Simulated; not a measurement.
Level of theory: DFT PBE, scalar-relativistic, plane waves, PAW. Settings: cutoff 420 eV, Γ-centred meshes spaced at most about 0.3 Å⁻¹, and about 0.25 Å⁻¹ or finer for metals (2π included), Gaussian smearing. No spin polarisation.

All energies are static (0 K, no zero-point motion).

Two forms of Zn2Cd3Te5 were relaxed alike.

A.

```
CELL_PARAMETERS angstrom
2.11022 1.21834 17.37368
-2.11022 1.21834 17.37368
0.00000 -2.43668 17.37368
ATOMIC_POSITIONS crystal
Zn 0.39919 0.39919 0.39919
Zn 0.60081 0.60081 0.60081
Cd 0.00000 0.00000 0.00000
Cd 0.20142 0.20142 0.20142
Cd 0.79858 0.79858 0.79858
Te 0.70196 0.70196 0.70196
Te 0.29804 0.29804 0.29804
Te 0.90336 0.90336 0.90336
Te 0.50000 0.50000 0.50000
Te 0.09664 0.09664 0.09664
```

B.

```
CELL_PARAMETERS angstrom
-2.12778 2.12778 14.91855
2.12778 -2.12778 14.91855
2.12778 2.12778 -14.91855
ATOMIC_POSITIONS crystal
Zn 0.70190 0.70190 0.00000
Zn 0.29810 0.29810 0.00000
Cd 0.89763 0.89763 0.00000
Cd 0.50000 0.50000 0.00000
Cd 0.10237 0.10237 0.00000
Te 0.79474 0.79474 0.00000
Te 0.39217 0.39217 0.00000
Te 0.00000 0.00000 0.00000
Te 0.60783 0.60783 0.00000
Te 0.20526 0.20526 0.00000
```

Problem. Which form is favoured at zero pressure, and by what margin per atom?

Solution. They are level within the accuracy (5 meV/atom apart, with A the lower in these runs). A has Zn and Cd ordered on rock salt sites, space group R-3m (No. 166), 26.8 Å³/atom and no gap on its mesh; B has Zn and Cd ordered on rock salt sites, space group I4/mmm (No. 139), 27.0 Å³/atom and no gap. Counting Te atoms around Cd and Zn (those within 1.25 times the shortest such distance or 1.15 times the sum of covalent radii), A and B both have Zn 6, Cd 6. Both come from invented guesses.

The k mesh leaves some 4 meV/atom of noise in the energy of each metallic cell. These runs have no spin–orbit coupling, which can matter for Te. Cells relaxed within their symmetry can be saddle points.
